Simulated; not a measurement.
This input for zincblende-structured PtSb was spoiled on purpose:

```yaml
crystal:
  lattice:
    - [0.0, 3.0053100785, 3.0053100785]
    - [3.0053100785, 0.0, 3.0053100785]
    - [3.0053100785, 3.0053100785, 0.0]
  atoms:
    - { symbol: Pt, position: [0.0, 0.0, 0.0] }
    - { symbol: Sb, position: [0.25, 0.25, 0.25] }
basis:
  ecutwfc: 420
  ecutrho_ratio: 4
kpoints:
  mp_grid: { grid: [12, 12, 12] }
hamiltonian:
  xc: pbe
scf:
  occupations: { method: gaussian, width: 0.05 }
  max_iter: 60
output:
  forces: true
  stress: true
magnetization:
  spin_polarized: 2.5
```

Launched as:
```sh
dft run input.yaml --threads 2 --pin off --max-ram 2662MiB --backend cpu --events-out ev --progress --plain --runs-dir out
```

Problem. What is wrong with it?

Solution. A value of the wrong type. Against the sound input: magnetization.spin_polarized: 2.5 (the cap on iterations is only a precaution).

What the program printed:

```
Error: YAML parse error: error: line 23 column 19: invalid boolean (strict mode expects true/false)
  --> <input>:23:19
   |
```

The input was refused before any iteration. Cost: 0.02 s on 2 threads of Arm Neoverse V1, with other jobs on the host, peak memory 0.022 GiB. The run before the change (PBE, 420 eV, 12×12×12 mesh) gave:

```tsv
run	P (GPa)	gap on the mesh (eV)	cell moment (μB)	largest force component (eV/Å)
sound	0.1	metal	–	0.000
```

This is a trial structure; measured cells of the compound in the Crystallography Open Database are in space group P63/mmc.

Of that run: The cell is a metal with an odd number of electrons, and spin polarisation wasn't tried.
